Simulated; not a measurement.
# TmSb2Cl2: competing structures

Level of theory: DFT PBE, scalar-relativistic, plane waves, PAW, and for the lanthanide a 4f-in-core norm-conserving potential. All cells share a 690 eV cutoff and Γ-centred k meshes spaced at most about 0.3 Å⁻¹ (about 0.25 or finer for metals, 2π included). No spin polarisation.

Energies over the elements count from the elements' standard structures at the same level (Cl₂ as a molecule), with no fitted energy shifts.

All energies are static (0 K, no zero-point motion). Only the structures computed here compete, so a lower one can exist. No dispersion correction is applied, so the spacing and binding between layers, chains or molecules are poorly described (P-3m1 at 34.1 Å³/atom, P-3m1 at 36.2 Å³/atom), and this can change margins and order among such cells. Spin–orbit coupling, which can matter for Sb, is left out. In P-3m1 at 34.1 Å³/atom, P-3m1 at 36.2 Å³/atom, P4/mmm at 26.9 Å³/atom, P4/mmm at 34.3 Å³/atom, P4/mmm at 28.7 Å³/atom an odd number of valence electrons (the lanthanide is held trivalent, its 4f shell in the core) allows no gap without spin; another valence of the lanthanide, a larger cell or a magnetic state could open one.

Invented guesses were relaxed alike, and ends that match in structure were merged. ΔE counts from the first row. Coordination counts Cl atoms around Sb and Tm (those within 1.25 times the shortest such distance or 1.15 times the sum of covalent radii, 1.27 where that leaves under three; a plus sign parts nearer from farther groups; the shortest distance is added where it exceeds 1.18 times the sum of covalent radii). The ends were matched against large subsets of the Crystallography Open Database and the Materials Project, so a missing match doesn't prove that a structure is unreported.

```csv
#,reached from,type and space group,atoms,Å³/atom,coordination,ΔE (meV/atom),gap on mesh (eV),in databases
1,DyAl2Si2 type (P-3m1),P-3m1 (No. 164),5,34.1,"Tm 6, Sb 3+1 from 4.7 Å",0,0.00,no match
2,Ba2SrN2 type (P-3m1),P-3m1 (No. 164),5,36.2,"Tm 6 from 3.8 Å, Sb 1",615,0.00,no match
3,CeMg2Si2 type (P4/mmm),P4/mmm (No. 123),5,26.9,"Tm 8 from 4.1 Å, Sb 4 from 3.0 Å",868,0.00,no match
4,random cell,P4/mmm (No. 123),5,34.3,"Tm 2, Sb 4 from 3.0 Å",1078,0.00,no match
5,CeMg2Si2 type (P4/mmm),P4/mmm (No. 123),5,28.7,"Tm 8 from 3.8 Å, Sb 4 from 2.9 Å",1187,0.00,no match
```

The lowest: Space group P-3m1 (No. 164), trigonal, a = 3.910 Å, c = 12.894 Å. Around Tm lie 6 Cl at 2.72 Å; Sb is surrounded by 3 Sb at 2.83 Å; Cl has 3 Tm at 2.72 Å. Its energy over the elements is −1.06 eV/atom. A negative formation energy is needed for stability but isn't enough: competing phases decide. An observed structure of this formula, if there is one, may be missing.

```cif
data_structure
_symmetry_space_group_name_H-M 'P-3m1'
_symmetry_Int_Tables_number 164
_cell_length_a 3.9102
_cell_length_b 3.9102
_cell_length_c 12.8935
_cell_angle_alpha 90.000
_cell_angle_beta 90.000
_cell_angle_gamma 120.000
_cell_volume 170.72
loop_
_atom_site_label
_atom_site_type_symbol
_atom_site_symmetry_multiplicity
_atom_site_Wyckoff_symbol
_atom_site_fract_x
_atom_site_fract_y
_atom_site_fract_z
_atom_site_occupancy
Tm1 Tm 1 a 0.00000 0.00000 0.00000 1
Sb1 Sb 2 d 0.33333 0.66667 0.56649 1
Cl1 Cl 2 d 0.33333 0.66667 0.11756 1
```

The second: Space group P-3m1 (No. 164), trigonal, a = 5.474 Å, c = 6.976 Å. Tm has 6 Sb at 3.19 Å and 6 Cl at 3.80 Å; Sb has 1 Cl at 2.53 Å and 3 Tm at 3.19 Å; Cl is surrounded by 1 Sb at 2.53 Å, 3 Sb at 3.58 Å and 3 Tm at 3.80 Å. The shortest distance is 2.72 Å (Tm–Cl) in the first and 2.53 Å (Sb–Cl) in the second. The first holds Sb–Sb nets (shortest 2.83 Å); in the second the shortest Sb–Sb distance is 3.28 Å, near bonding range too. Cells relaxed within their symmetry can be saddle points.

```
Tm Sb Cl
1.0
     5.47429    0.00000    0.00000
    -2.73715    4.74088    0.00000
     0.00000    0.00000    6.97585
Tm Sb Cl
1 2 2
Cartesian
  0.0000 0.0000 3.4879
  2.7371 1.5803 3.9191
  0.0000 3.1606 3.0567
  2.7371 1.5803 1.3855
  0.0000 3.1606 5.5904
```

Some candidate types were left out of the draw beforehand, so a known form may be missing.

The lanthanide is trivalent by construction, without f bands, f moments or other valences. The reference runs of the other elements, and any phases without the lanthanide, used 420 eV, which shifts energies against them by under 10 meV/atom. The lanthanide's reference is the lowest of its hcp, dhcp and fcc cells.
